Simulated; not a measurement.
# Polar LiF (111) films against thickness

At which thickness, if any, does a LiF (111) film lose its gap?

Main program and level: unnamed code; plane-wave DFT, PBE, built-in PAW, in the first sound run; inputs show where later runs differ.

## Step 1: Set-up

The cell holds 2 atoms: 1 Li and 1 F. Cell: a = 2.850 Å, b = 2.850 Å, c = 19.163 Å, α = 90.0°, β = 90.0°, γ = 120.0°. It derives from LiF (rocksalt LiF). Vacuum lies along c.

## Step 2: Relaxing the film, 2 atoms, units 1

The structure is relaxed first, because levels and dipoles at a surface follow the positions of the outer atoms.

input.yaml

```yaml
crystal:
  lattice:
    - [2.84964033, 0.0, 0.0]
    - [-1.42482016, 2.46786092, 0.0]
    - [0.0, 0.0, 19.1633607924]
  atoms:
    - { symbol: Li, position: [0.66666667, 0.33333333, 0.4696462222] }
    - { symbol: F, position: [0.0, 0.0, 0.5303537778] }
kpoints:
  mp_grid: { grid: [12, 12, 1] }
hamiltonian:
  xc: pbe
scf:
  occupations: { method: fermi_dirac, width: 0.03 }
  convergence: { dr2_threshold: 1.0e-09 }
efield:
  axis: 3
  dipole_correction: true
  ramp_position: 0.97
  ramp_width: 0.06
relax:
  f_tol: 0.01
  max_steps: 100
output:
  write_potential: true
  write_density: true
  volumetric_format: npy
```

The run is started by

```bash
$ dft run input.yaml --threads 4 --pin off --max-ram 6144MiB --backend cpu --events-out ev --progress --plain --runs-dir out
```

Numbers of over 12 decimals in the logs are rounded to 6 here.

Output:

```text
Engine: dft, aarch64-unknown-linux-gnu
Pseudopotentials: kind: paw
Pseudopotential: Li, paw, valence charge 3, recommended cutoff 420 eV (normal), Li.paw
Pseudopotential: F, paw, valence charge 7, recommended cutoff 420 eV (normal), F.paw
Functional definition: PBE
  parameter kappa = 0.804
  parameter beta = 0.066725
  exchange = pbe_x(kappa = kappa, mu = beta*pi^2/3)
  correlation = pbe_c(beta = beta)
Crystal: 2 atoms, lattice volume = 134.767 Å³
Basis set: ecut = 420 eV, 2657 PW (Γ), exchange–correlation on 40×40×270 points (8 copies of the dense FFT grid, shifted against one another)
Bands: 9, of which v1, the nominal top of the filled ones, is band 5 counted from 1 (4 counted from 0)
Symmetry: 6 space group operations
Space group: P3m1 (ITA 156), of the structure as read, at distance tolerance 5.1e-5 Å
k-points: 19 of 144 (time reversal used)
Non-local potential: Li, projectors of the file, l = 0: 3, l = 1: 2, l = 2: 1
Non-local potential: F, projectors of the file, l = 0: 2, l = 1: 2, l = 2: 1
PAW form: soft (Blöchl's): semilocal exchange-correlation on the pseudo side does not see the compensation charge
PAW one-centre angular grid: Li, 110 points (default); XC on 64 Gauss nodes
PAW one-centre angular grid: F, 110 points (default); XC on 64 Gauss nodes
Initial density: superposition of atomic densities (neutral atoms: chi_scale 0, normalization atom), corrected by the library's trained network
Initial wavefunctions: pseudopotential atomic-orbital guess
Functional: x = pbe(κ = 0.804, μ = 0.219515), c = pbe(β = 0.066725)
SCF iter   1: F=—  HF=-1013.680131 eV  |F-HF|=—  |Δ(HF+E_count)|=         —  Δρ=4.38e-3  dr2=6.46e-2  ethr=1.77e-3  p=-0.367 e·Å  D=-4.92e-1 V/Å  ΔV_dip=9.43 eV  dr2_dipole=1.87e-3  V_vac-E_F(+/−)=11.77/2.34 eV  ⟨swp⟩=7.0  Hψ=1458  notcnv=0
efield: sawtooth ramp at fractional position 0.9700 (set: `efield.ramp_position`, or a place that a band, a saddle search or an elastic batch's reference lends), width 0.0600; the density the first Hamiltonian is built on has a dipole p = -0.367 e·Å; the dipole correction subtracts the counter field D = -4.92e-1 V/Å, which shifts the + side's vacuum level by +9.43 eV against the − side's; the planar-averaged density in the ramp window peaks in size at 6.3e-6 e/Å³
preconditioner: auto → LDOS  [insulator: Δε(μ)=0.101 eV  Ē_g=7.048 eV  σ=0.030 eV  W_gap=0.64  n_scr=10 (ndim 8)  ℏωp=7.8 eV  f_vac=0.736  D(μ)=0.80/eV (n_scr^D=6)  ε∞_Penn≈2.2  β→1.0]
SCF iter   2: F=—  HF=-1013.673789 eV  |F-HF|=—  |Δ(HF+E_count)|=   6.34e-3  Δρ=2.52e-3  dr2=1.46e-2  ethr=6.46e-4  p=-0.320 e·Å  D=-4.30e-1 V/Å  ΔV_dip=8.24 eV  dr2_dipole=2.87e-3  V_vac-E_F(+/−)=10.57/2.33 eV  ⟨swp⟩=2.4  Hψ=407  notcnv=0
SCF iter   3: F=—  HF=-1013.675034 eV  |F-HF|=—  |Δ(HF+E_count)|=   1.25e-3  Δρ=2.99e-4  dr2=5.73e-4  ethr=1.46e-4  p=-0.319 e·Å  D=-4.29e-1 V/Å  ΔV_dip=8.22 eV  dr2_dipole=4.37e-5  V_vac-E_F(+/−)=10.64/2.42 eV  ⟨swp⟩=2.2  Hψ=252  notcnv=0
SCF iter   4: F=—  HF=-1013.675128 eV  |F-HF|=—  |Δ(HF+E_count)|=   9.42e-5  Δρ=2.29e-4  dr2=1.51e-4  ethr=5.73e-6  p=-0.318 e·Å  D=-4.27e-1 V/Å  ΔV_dip=8.18 eV  dr2_dipole=9.75e-6  V_vac-E_F(+/−)=10.63/2.45 eV  ⟨swp⟩=2.1  Hψ=232  notcnv=0
SCF iter   5: F=—  HF=-1013.675151 eV  |F-HF|=—  |Δ(HF+E_count)|=   2.26e-5  Δρ=5.88e-5  dr2=6.55e-6  ethr=1.51e-6  p=-0.317 e·Å  D=-4.26e-1 V/Å  ΔV_dip=8.16 eV  dr2_dipole=4.81e-8  V_vac-E_F(+/−)=10.62/2.46 eV  ⟨swp⟩=2.0  Hψ=244  notcnv=0
SCF iter   6: F=—  HF=-1013.675163 eV  |F-HF|=—  |Δ(HF+E_count)|=   1.23e-5  Δρ=2.93e-5  dr2=3.48e-6  ethr=6.55e-8  p=-0.317 e·Å  D=-4.25e-1 V/Å  ΔV_dip=8.15 eV  dr2_dipole=2.99e-7  V_vac-E_F(+/−)=10.62/2.47 eV  ⟨swp⟩=2.3  Hψ=306  notcnv=0
SCF iter   7: F=—  HF=-1013.675165 eV  |F-HF|=—  |Δ(HF+E_count)|=   1.46e-6  Δρ=6.03e-6  dr2=3.62e-8  ethr=3.48e-8  p=-0.317 e·Å  D=-4.25e-1 V/Å  ΔV_dip=8.15 eV  dr2_dipole=5.16e-9  V_vac-E_F(+/−)=10.62/2.48 eV  ⟨swp⟩=1.3  Hψ=183  notcnv=0
SCF iter   8: F=—  HF=-1013.675164 eV  |F-HF|=—  |Δ(HF+E_count)|=   5.48e-7  Δρ=1.56e-6  dr2=2.16e-8  ethr=3.62e-10  p=-0.317 e·Å  D=-4.25e-1 V/Å  ΔV_dip=8.15 eV  dr2_dipole=6.10e-9  V_vac-E_F(+/−)=10.62/2.48 eV  ⟨swp⟩=2.3  Hψ=264  notcnv=0
SCF iter   9: F=—  HF=-1013.675164 eV  |F-HF|=—  |Δ(HF+E_count)|=   1.16e-9  Δρ=7.21e-7  dr2=3.49e-9  ethr=2.16e-10  p=-0.317 e·Å  D=-4.25e-1 V/Å  ΔV_dip=8.15 eV  dr2_dipole=9.80e-10  V_vac-E_F(+/−)=10.62/2.48 eV  ⟨swp⟩=1.2  Hψ=178  notcnv=0
SCF iter  10: F=-1013.675164 eV  HF=-1013.675164 eV  |F-HF|=2.06e-10  |Δ(HF+E_count)|=   1.18e-9  Δρ=5.95e-7  dr2=2.71e-10  ethr=1.00e-11  p=-0.317 e·Å  D=-4.25e-1 V/Å  ΔV_dip=8.15 eV  dr2_dipole=2.76e-12  V_vac-E_F(+/−)=10.62/2.48 eV  ⟨swp⟩=7.7  Hψ=788  notcnv=0
SCF 1 converged in 10 iterations: F = -1013.675164 eV  dr2 = 2.71e-10
  greatest PAW one-centre occupation: 1.000 electrons in one spin orbital (limit 2), on the Li atom at site 0 (counted from 0), in its partial waves of l = 0
relax step   1: F+E_penalty+E_count = -1013.67516419 eV  Δ(F+E_penalty+E_count) = +0.000e0 eV  max|allowed force component| = 3.378e0 eV/Å  Δτ_max = 0.0000 Å  (10 SCF iters, accepted)
Initial density: handed on by an earlier stage of this run
Initial wavefunctions: those handed on with the density
iter 1 solved again at ethr=2.57e-3 eV; its pass at ethr=3.10e-3 eV (dr2=2.57e-1 eV) is discarded
SCF iter   1: F=—  HF=-1014.925592 eV  |F-HF|=—  |Δ(HF+E_count)|=         —  Δρ=1.78e-2  dr2=2.56e-1  ethr=2.57e-3  p=-0.317 e·Å  D=-4.25e-1 V/Å  ΔV_dip=8.15 eV  dr2_dipole=9.19e-7  V_vac-E_F(+/−)=11.11/2.96 eV  ⟨swp⟩=1.0  Hψ=1422  notcnv=0
efield: sawtooth ramp at fractional position 0.9700 (set: `efield.ramp_position`, or a place that a band, a saddle search or an elastic batch's reference lends), width 0.0600; the density the first Hamiltonian is built on has a dipole p = -0.317 e·Å; the dipole correction subtracts the counter field D = -4.25e-1 V/Å, which shifts the + side's vacuum level by +8.15 eV against the − side's; the planar-averaged density in the ramp window peaks in size at 2.1e-6 e/Å³
preconditioner: auto → none  [insulator: Δε(μ)=2.152 eV  Ē_g=8.575 eV  σ=0.030 eV  W_gap=1.00  n_scr=10 (ndim 8)  ℏωp=7.8 eV  f_vac=0.773  D(μ)=0.00/eV (n_scr^D=0)  ε∞_Penn≈1.8]
SCF iter   2: F=—  HF=-1014.857524 eV  |F-HF|=—  |Δ(HF+E_count)|=   6.81e-2  Δρ=1.02e-2  dr2=9.59e-2  ethr=2.56e-3  p=-0.316 e·Å  D=-4.24e-1 V/Å  ΔV_dip=8.13 eV  dr2_dipole=3.98e-3  V_vac-E_F(+/−)=10.03/1.89 eV  ⟨swp⟩=2.5  Hψ=332  notcnv=0
[...]
preconditioner: auto → none  [insulator: Δε(μ)=4.152 eV  Ē_g=14.368 eV  σ=0.030 eV  W_gap=1.00  n_scr=10 (ndim 8)  ℏωp=9.0 eV  f_vac=0.808  D(μ)=0.00/eV (n_scr^D=0)  ε∞_Penn≈1.4]
SCF iter   2: F=—  HF=-1015.508212 eV  |F-HF|=—  |Δ(HF+E_count)|=   1.16e-1  Δρ=3.55e-3  dr2=5.58e-3  ethr=2.51e-3  p=-0.202 e·Å  D=-2.71e-1 V/Å  ΔV_dip=5.20 eV  dr2_dipole=7.55e-4  V_vac-E_F(+/−)=7.72/2.53 eV  ⟨swp⟩=3.7  Hψ=542  notcnv=0
SCF iter   3: F=—  HF=-1015.510807 eV  |F-HF|=—  |Δ(HF+E_count)|=   2.59e-3  Δρ=1.69e-3  dr2=1.64e-3  ethr=5.58e-5  p=-0.184 e·Å  D=-2.48e-1 V/Å  ΔV_dip=4.74 eV  dr2_dipole=7.43e-6  V_vac-E_F(+/−)=7.54/2.80 eV  ⟨swp⟩=3.3  Hψ=378  notcnv=0
SCF iter   4: F=—  HF=-1015.511836 eV  |F-HF|=—  |Δ(HF+E_count)|=   1.03e-3  Δρ=8.92e-4  dr2=4.11e-4  ethr=1.64e-5  p=-0.182 e·Å  D=-2.45e-1 V/Å  ΔV_dip=4.69 eV  dr2_dipole=3.03e-5  V_vac-E_F(+/−)=7.54/2.85 eV  ⟨swp⟩=2.9  Hψ=347  notcnv=0
SCF iter   5: F=—  HF=-1015.512100 eV  |F-HF|=—  |Δ(HF+E_count)|=   2.64e-4  Δρ=3.62e-4  dr2=6.52e-5  ethr=4.11e-6  p=-0.180 e·Å  D=-2.41e-1 V/Å  ΔV_dip=4.62 eV  dr2_dipole=5.97e-6  V_vac-E_F(+/−)=7.56/2.94 eV  ⟨swp⟩=3.3  Hψ=340  notcnv=0
SCF iter   6: F=—  HF=-1015.512186 eV  |F-HF|=—  |Δ(HF+E_count)|=   8.62e-5  Δρ=7.72e-5  dr2=2.81e-6  ethr=6.52e-7  p=-0.178 e·Å  D=-2.39e-1 V/Å  ΔV_dip=4.58 eV  dr2_dipole=2.68e-7  V_vac-E_F(+/−)=7.57/2.99 eV  ⟨swp⟩=2.8  Hψ=331  notcnv=0
SCF iter   7: F=—  HF=-1015.512189 eV  |F-HF|=—  |Δ(HF+E_count)|=   2.67e-6  Δρ=8.56e-6  dr2=2.81e-8  ethr=2.81e-8  p=-0.177 e·Å  D=-2.38e-1 V/Å  ΔV_dip=4.57 eV  dr2_dipole=3.14e-9  V_vac-E_F(+/−)=7.57/3.01 eV  ⟨swp⟩=3.0  Hψ=306  notcnv=0
SCF iter   8: F=—  HF=-1015.512189 eV  |F-HF|=—  |Δ(HF+E_count)|=   2.25e-7  Δρ=8.61e-7  dr2=4.09e-10  ethr=1.00e-11  p=-0.177 e·Å  D=-2.38e-1 V/Å  ΔV_dip=4.56 eV  dr2_dipole=2.11e-11  V_vac-E_F(+/−)=7.57/3.01 eV  ⟨swp⟩=6.0  Hψ=899  notcnv=0
SCF iter   9: F=-1015.512189 eV  HF=-1015.512189 eV  |F-HF|=1.82e-12  |Δ(HF+E_count)|=  2.61e-10  Δρ=5.25e-8  dr2=2.60e-12  ethr=4.09e-12  p=-0.177 e·Å  D=-2.38e-1 V/Å  ΔV_dip=4.56 eV  dr2_dipole=3.34e-13  V_vac-E_F(+/−)=7.57/3.01 eV  ⟨swp⟩=4.8  Hψ=795  notcnv=0
SCF 3 converged in 9 iterations: F = -1015.512189 eV  dr2 = 2.60e-12
relax step   3: F+E_penalty+E_count = -1015.51218923 eV  Δ(F+E_penalty+E_count) = -6.736e-1 eV  max|allowed force component| = 9.281e-1 eV/Å  Δτ_max = 0.1950 Å  (9 SCF iters, accepted)
[...]
relax step   4: F+E_penalty+E_count = -1015.63722525 eV  Δ(F+E_penalty+E_count) = -1.250e-1 eV  max|allowed force component| = 3.532e-1 eV/Å  Δτ_max = 0.1012 Å  (7 SCF iters, accepted)
[...]
relax step   5: F+E_penalty+E_count = -1015.67035429 eV  Δ(F+E_penalty+E_count) = -3.313e-2 eV  max|allowed force component| = 1.159e-2 eV/Å  Δτ_max = 0.0962 Å  (7 SCF iters, accepted)
SCF iter   1: F=—  HF=-1015.670250 eV  |F-HF|=—  |Δ(HF+E_count)|=         —  Δρ=1.44e-4  dr2=9.78e-5  ethr=9.57e-6  p=-0.003 e·Å  D=-4.56e-3 V/Å  ΔV_dip=0.09 eV  dr2_dipole=1.95e-5  V_vac-E_F(+/−)=4.56/4.47 eV  ⟨swp⟩=2.9  Hψ=662  notcnv=0
efield: sawtooth ramp at fractional position 0.9700 (set: `efield.ramp_position`, or a place that a band, a saddle search or an elastic batch's reference lends), width 0.0600; the density the first Hamiltonian is built on has a dipole p = -0.003 e·Å; the dipole correction subtracts the counter field D = -4.56e-3 V/Å, which shifts the + side's vacuum level by +0.09 eV against the − side's; the planar-averaged density in the ramp window peaks in size at 8.3e-7 e/Å³
preconditioner: auto → none  [insulator: Δε(μ)=7.140 eV  Ē_g=16.416 eV  σ=0.030 eV  W_gap=1.00  n_scr=10 (ndim 8)  ℏωp=9.0 eV  f_vac=0.818  D(μ)=0.00/eV (n_scr^D=0)  ε∞_Penn≈1.3]
SCF iter   2: F=—  HF=-1015.670395 eV  |F-HF|=—  |Δ(HF+E_count)|=   1.46e-4  Δρ=4.92e-5  dr2=1.63e-6  ethr=9.78e-7  p=-0.001 e·Å  D=-9.38e-4 V/Å  ΔV_dip=0.02 eV  dr2_dipole=2.70e-7  V_vac-E_F(+/−)=4.53/4.51 eV  ⟨swp⟩=2.1  Hψ=435  notcnv=0
SCF iter   3: F=—  HF=-1015.670397 eV  |F-HF|=—  |Δ(HF+E_count)|=   1.75e-6  Δρ=2.14e-5  dr2=3.38e-7  ethr=1.63e-8  p=-0.000 e·Å  D=-4.89e-4 V/Å  ΔV_dip=0.01 eV  dr2_dipole=4.62e-8  V_vac-E_F(+/−)=4.52/4.51 eV  ⟨swp⟩=1.9  Hψ=206  notcnv=0
SCF iter   4: F=—  HF=-1015.670398 eV  |F-HF|=—  |Δ(HF+E_count)|=   5.25e-7  Δρ=5.18e-6  dr2=2.21e-8  ethr=3.38e-9  p=-0.000 e·Å  D=-1.48e-4 V/Å  ΔV_dip=0.00 eV  dr2_dipole=3.67e-11  V_vac-E_F(+/−)=4.52/4.52 eV  ⟨swp⟩=2.0  Hψ=190  notcnv=0
SCF iter   5: F=-1015.670398 eV  HF=-1015.670398 eV  |F-HF|=1.66e-10  |Δ(HF+E_count)|=   6.65e-9  Δρ=6.80e-7  dr2=5.32e-10  ethr=1.00e-11  p=-0.000 e·Å  D=-1.48e-4 V/Å  ΔV_dip=0.00 eV  dr2_dipole=5.39e-12  V_vac-E_F(+/−)=4.52/4.52 eV  ⟨swp⟩=5.0  Hψ=818  notcnv=0
SCF 6 converged in 5 iterations: F = -1015.670398 eV  dr2 = 5.32e-10
relax step   6: F+E_penalty+E_count = -1015.67039751 eV  Δ(F+E_penalty+E_count) = -4.322e-5 eV  max|allowed force component| = 3.339e-4 eV/Å  Δτ_max = 0.0036 Å  (5 SCF iters, accepted)
NSCF: frozen V_eff on 19 k-points
the band table was solved once a step of the walk had ended and its energy, with any forces and stress, was formed, with the checks that follow a solve (1771 applications of the Hamiltonian). They found nothing against the state; the energy, forces and stress were not computed again (output.eigenvalues in the input reference)
WARN: The output density's exchange-correlation potential varies sharply where the density is thin. Do not read a vacuum level from v_tot or v_xc, or from such a field of the output density. On a cell that repeats whose density bears no net charge and no dipole along the vacuum's axis use v_es (v_loc + v_h of the components); under efield.dipole_correction with no amplitude use v_es + v_field, which holds any externa [...]
SCF converged after 5 iterations
Free energy (F): -1015.670398 eV
Harris-Foulkes:  -1015.670398 eV  (|F-HF|=1.66e-10)
Internal energy: -1015.670398 eV  (E = F + TS)
E sigma→0 (E₀):  -1015.670398 eV
Fermi energy:    -3.520924 eV
Dipole field:    D = -0.000152 V/Å  (p = -0.000113 e·Å, saw-weighted, corrected)
Work function:   Φ+ = 4.5205 eV   Φ− = 4.5176 eV
Levels:          The Fermi level and band energies are counted from a zero that moves with the ramp; work functions are not
--- Per-component energies (eV) ---
  E_band       = -191.609599
  E_kinetic    = 233.124898
  E_local      = -4229.736810  (includes V_loc(G=0)·N_el)
  E_nonlocal   = 41.182146
  E_hartree    = 1980.688137
  E_xc         = -92.036260
  E_vxc        = -118.045734  (∫ρ·V_xc dr)
  E_paw        = -222.325025  (= ΣΔE_a)
  E_vpaw       = -79.512687  (= ΣTr[D̂ρ^β])
  E_aug_tail   = 0.002085  (compensation charges beyond the density's cutoff)
  E_efield     = 0.000000  (sawtooth field / dipole correction)
  E_vefield    = 0.000000  (∫n·V_field dr)
  E_ewald      = 1273.430432
  E_smearing   = -0.000000  (= −TS)
  E_closure    = 0.000000  (closes the sum)
  Σ components = -1015.670398   (vs F -1015.670398, Δ=0.00e0)
--- Forces (eV/Å), atoms counted from 1 ---
  atom   1  Li    -0.00000000    -0.00000000     0.00033732
  atom   2  F     -0.00000000    -0.00000000    -0.00033049
  max |Σ_I F_I| component: 6.83e-6 eV/Å
--- Band table (eV; the first three rows and the last of 19) ---
  k-point 0: bands = ["-46.6550", "-26.0135", "-8.0847", "-7.1332", "-7.1332", "0.0083", "0.6842", "1.1547", "1.9934"]
  k-point 1: bands = ["-46.6497", "-26.0199", "-8.0310", "-7.2231", "-7.1752", "0.1874", "0.8358", "1.3268", "2.1514"]
  k-point 2: bands = ["-46.6354", "-26.0372", "-7.8816", "-7.4652", "-7.2880", "0.7179", "1.2870", "1.8423", "2.6256"]
  k-point 18: bands = ["-46.5664", "-26.1105", "-8.9578", "-7.4013", "-7.1223", "6.4690", "7.3563", "7.8901", "8.1856"]
--- Relaxed structure (6 steps of the walk, 6 accepted, 0 SCFs on fresh bases) ---
  F+E_penalty+E_count = -1015.67039751 eV   max|allowed force component| = 3.339e-4 eV/Å
  atoms:
    - { symbol: Li, position: [0.666667, 0.333333, 0.499994] }
    - { symbol: F, position: [1.8503717008154225e-17, -1.8503717008154222e-17, 0.500006] }
```

It took 4 s on 4 threads of Arm Neoverse V2, shared host; peak memory 0.38 GiB.

The steps of the relaxation:

| step | energy less that of the first step (eV) | largest force component (eV/Å) |
| --- | --- | --- |
| 1 | 0.0000 | 3.3778 |
| 2 | -1.1634 | 2.5691 |
| 3 | -1.8370 | 0.9281 |
| 4 | -1.9621 | 0.3532 |
| 5 | -1.9952 | 0.0116 |
| 6 | -1.9952 | 0.0003 |

The run keeps the 6 symmetry operations that it works with, so distortions that break them were not tested.

The atoms that moved most (Å):

| atom | dx | dy | dz | length |
| --- | --- | --- | --- | --- |
| Li1 | 0.000 | 0.000 | 0.582 | 0.582 |
| F2 | 0.000 | 0.000 | -0.582 | 0.582 |

Final coordinates:

```xyz
2
Lattice="2.8496 0.0000 0.0000 -1.4248 2.4679 0.0000 0.0000 0.0000 19.1634" Properties=species:S:1:pos:R:3
Li    1.4248    0.8226    9.5816
F     0.0000    0.0000    9.5818
```

This step gave:

```
gap on the k-mesh             : 7.131 eV
dipole along the normal       : -1.13e-4 e·Å
ionisation energy, upper face : 8.122 eV
electron affinity, upper face : 0.9913 eV
```

Running mean over 2.327 Å of the planar mean; the ramp of the sawtooth is left out. Table of electron's electrostatic potential energy less the Fermi level by z:

z (Å), electron's electrostatic potential energy less the Fermi level (eV) and a bar from the least value:
```
     2.84       4.52 ##############################
     3.26       4.52 ##############################
     3.55       4.52 ##############################
     3.97       4.52 ##############################
     4.26       4.52 ##############################
     4.68       4.52 ##############################
     4.97       4.52 ##############################
     5.39       4.52 ##############################
     5.82       4.52 ##############################
     6.10       4.52 ##############################
     6.53       4.51 ##############################
     6.81       4.50 ##############################
     7.24       4.46 ##############################
     7.52       4.37 #############################
     7.95       3.76 ##########################
     8.38       1.55 ################
     8.66      -0.20 ########
     9.08      -1.63 #
     9.37      -1.81 
     9.79      -1.81 
    10.08      -1.63 #
    10.50      -0.19 ########
    10.79       1.56 ################
    11.21       3.76 ##########################
    11.64       4.37 #############################
    11.92       4.46 ##############################
    12.35       4.51 ##############################
    12.63       4.52 ##############################
    13.06       4.52 ##############################
    13.34       4.52 ##############################
    13.77       4.52 ##############################
    14.20       4.52 ##############################
    14.48       4.52 ##############################
    14.90       4.52 ##############################
    15.19       4.52 ##############################
    15.61       4.52 ##############################
    15.90       4.52 ##############################
    16.32       4.52 ##############################
```

The relaxation took 6 steps and lowered the energy by 2.0 eV; the largest force on the free atoms ends at 3.3e-4 eV/Å.

The gap is 7.13 eV, with the valence edge 8.12 eV and the conduction edge 0.99 eV under the upper vacuum level.

(Continued in part 2 of 4.)

[Logs are printed without paths, hosts, clocks, repeated set-up lines and the standing remarks that a program may print on its own settings, such as how far it seeks lower states.]

[Hosts, paths, dates, database ids (printed as entryN), source tags and the programs' standing remarks are cut or masked in the printed files.]

[Maps of the electrostatic potential energy from the program leave out the sawtooth potential of an applied field or a dipole correction, so their vacuum need not be flat; planar profiles and work functions include it.]
